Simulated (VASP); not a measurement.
Runs of VASP 6.6.1 on Ni5C2. The cell holds a slab with vacuum, 7 atoms: a = 2.492 Å, b = 2.492 Å, c = 24.936 Å, α = 90.00°, β = 90.00°, γ = 120.00°. The cell was built by a generator and needn't be a form met in nature.

```csv
level,gap on the mesh (eV),moment (μB),largest force (eV/Å)
rev-vdW-DF2,none,3.29,0.31
vdW-DF,none,(c),0.14
optB86b-vdW,none,(a),0.33
vdW-DF2,none,(b),0.35
optB88-vdW,none,3.24,0.19
```

Alike in all rows: task single point; potentials or basis VASP PAW PBE potentials, release 64 (Ni, C); spin collinear, ferromagnetic start; cell as given; k mesh 12 × 12 × 1; cutoff (eV) 520; smearing fermi-dirac 0.05 eV.

Task: Fill in the values left out.

Result: (a) 3.31; (b) 3.14; (c) 3.27.

Caveats: the PAW data sets were made with another functional, which shifts forces and pressure a little.

A gap of «none» marks a metal or a gap under the smearing width.

Timing: 5 timed runs behind this (inputs of 7 atoms) needed 21 to 33 min of wall time each (median 23 min), on one MPI rank of Intel Xeon Platinum 8259CL (Skylake/Cascade Lake). The hosts were shared with other jobs.
